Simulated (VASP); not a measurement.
Input of a VASP 6.6.1 run:

File INCAR:

```
SYSTEM = C5Cl8
  PREC = Accurate
  ENCUT = 520
  EDIFF = 1E-7
  ISMEAR = -1
  SIGMA = 0.05
  LREAL = .FALSE.
  LASPH = .TRUE.
  NELM = 100
  ALGO = Fast
  ISIF = 2
  LWAVE = .FALSE.
  LCHARG = .TRUE.
  GGA = PE
  LELF = .TRUE.
  LVHAR = .TRUE.
  NBANDS = 50
```

The input KPOINTS:

```
Automatic mesh
0
G
  3 3 3
  0 0 0
```

POSCAR

```
C5Cl8
1.0
   -4.0286280000      4.0046010000      3.9771060000
    3.9208360000     -4.0115280000      3.8762410000
    4.0764280000      4.0593270000     -3.9840330000
C Cl
5 8
Direct
    0.2445055118      0.6166939366      0.3583993053
    0.3814263024      0.2625639328      0.6140661780
    0.7681730448      0.8615048153      0.1202384399
    0.1064232017      0.7452971077      0.8866735190
    0.6532405910      0.4034183241      0.2676608657
    0.1660626763      0.1782548011      0.1725360796
    0.8594376856      0.5089070840      0.0138885095
    0.5131664451      0.0415647503      0.3603203932
    1.0037743201      0.8239305802      0.5056256731
    0.3433470303      0.5073767072      0.0133088579
    0.6590456472      0.6501808695      0.6636619580
   -0.0071813615      0.3139001780      0.5061111954
    0.5016490189      1.0011461116      0.8477909013
```

Potentials or basis: VASP PAW PBE potentials, release 64 (C, Cl).

Run with:

```sh
$ cat potpaw_PBE.64/C/POTCAR potpaw_PBE.64/Cl/POTCAR > POTCAR
$ mpirun -np 1 vasp_std > vasp.out
```

Task: Estimate the largest force.

Result: 1.410 eV/Å.

Task: What does it give for the pressure?

Result: -6.7 GPa.

Forces on the atoms (eV/Å):
```
C   -0.546 -0.624 -0.175
C   -0.736 -0.470  1.107
C   -0.195 -0.006  0.323
C    0.058  0.065 -0.369
C    0.347  0.319  0.367
Cl   0.117 -0.284 -0.923
Cl   0.021  0.383  1.172
Cl   0.947 -0.187 -1.014
Cl  -0.359 -0.351 -0.488
Cl   0.218  0.772  0.876
Cl  -0.701  0.032 -1.098
Cl   0.210 -0.254  0.823
Cl   0.617  0.604 -0.601
```

Caveat: the k mesh is coarse (spacing up to 0.38 Å⁻¹), so the values aren't converged.

The PBE single point behind this (13 atoms in its input) took 3.9 min (wall time) on one MPI rank of Intel Xeon Platinum 8488C (Sapphire Rapids). The host was shared, so the time is rough.
